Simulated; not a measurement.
Theory: DFT PBE, scalar-relativistic, plane waves, PAW. All cells share a 420 eV cutoff and Γ-centred k meshes spaced at most about 0.3 Å⁻¹ (about 0.25 or finer for metals, 2π included). No spin polarisation.

These are static total energies at zero pressure.

Question: Order these relaxed structures of CaZr2N3 by energy, lowest first, with the energy over the lowest of them.
A.

```cif
data_structure
_symmetry_space_group_name_H-M 'P6/mmm'
_symmetry_Int_Tables_number 191
_cell_length_a 5.7785
_cell_length_b 5.7785
_cell_length_c 2.9744
_cell_angle_alpha 90.000
_cell_angle_beta 90.000
_cell_angle_gamma 120.000
_cell_volume 86.01
loop_
_atom_site_label
_atom_site_type_symbol
_atom_site_symmetry_multiplicity
_atom_site_Wyckoff_symbol
_atom_site_fract_x
_atom_site_fract_y
_atom_site_fract_z
_atom_site_occupancy
Ca1 Ca 1 a 0.00000 0.00000 0.00000 1
Zr1 Zr 2 c 0.33333 0.66667 0.00000 1
N1 N 3 g 0.50000 0.00000 0.50000 1
```

B.

```cif
data_structure
_symmetry_space_group_name_H-M 'P4mm'
_symmetry_Int_Tables_number 99
_cell_length_a 4.7564
_cell_length_b 4.7564
_cell_length_c 4.4002
_cell_angle_alpha 90.000
_cell_angle_beta 90.000
_cell_angle_gamma 90.000
_cell_volume 99.55
loop_
_atom_site_label
_atom_site_type_symbol
_atom_site_symmetry_multiplicity
_atom_site_Wyckoff_symbol
_atom_site_fract_x
_atom_site_fract_y
_atom_site_fract_z
_atom_site_occupancy
Ca1 Ca 1 b 0.50000 0.50000 0.18700 1
Zr1 Zr 2 c 0.50000 0.00000 0.67611 1
N1 N 1 b 0.50000 0.50000 0.68942 1
N2 N 2 c 0.50000 0.00000 0.20895 1
```

C.

```cif
data_structure
_symmetry_space_group_name_H-M 'R-3m:H'
_symmetry_Int_Tables_number 166
_cell_length_a 6.0135
_cell_length_b 6.0135
_cell_length_c 10.4147
_cell_angle_alpha 90.000
_cell_angle_beta 90.000
_cell_angle_gamma 120.000
_cell_volume 326.16
loop_
_atom_site_label
_atom_site_type_symbol
_atom_site_symmetry_multiplicity
_atom_site_Wyckoff_symbol
_atom_site_fract_x
_atom_site_fract_y
_atom_site_fract_z
_atom_site_occupancy
Ca1 Ca 3 a 0.00000 0.00000 0.00000 1
Zr1 Zr 6 c 0.33333 0.66667 0.39473 1
N1 N 9 d 0.33333 0.16667 0.16667 1
```

D.

```cif
data_structure
_symmetry_space_group_name_H-M 'Cmmm'
_symmetry_Int_Tables_number 65
_cell_length_a 4.6049
_cell_length_b 10.6417
_cell_length_c 3.4798
_cell_angle_alpha 90.000
_cell_angle_beta 90.000
_cell_angle_gamma 90.000
_cell_volume 170.53
loop_
_atom_site_label
_atom_site_type_symbol
_atom_site_symmetry_multiplicity
_atom_site_Wyckoff_symbol
_atom_site_fract_x
_atom_site_fract_y
_atom_site_fract_z
_atom_site_occupancy
Ca1 Ca 2 a 0.00000 0.00000 0.00000 1
Zr1 Zr 4 j 0.00000 0.35112 0.50000 1
N1 N 4 j 0.50000 0.34129 0.50000 1
N2 N 2 b 0.50000 0.00000 0.00000 1
```

Answer: D (0 meV/atom), A (239 meV/atom), C (679 meV/atom), B (827 meV/atom). Forms: D Cmmm; A P6/mmm; C R-3m; B P4mm. Counting N atoms around Ca and Zr (those within 1.25 times the shortest such distance or 1.15 times the sum of covalent radii; a plus sign parts nearer from farther groups; the shortest distance is added where it is long for a bond): D has Ca 6, Zr 1+4; A has Ca 12 from 3.2 Å, Zr 6; C has Ca 6, Zr 3; B has Ca 6, Zr 1+3. All come from invented guesses.

A magnetic state wasn't ruled out in cells without spin, among them Cmmm, P6/mmm, R-3m, P4mm. Cells relaxed within their symmetry can be saddle points. Some candidate types were left out of the draw beforehand, so a known form may be missing.
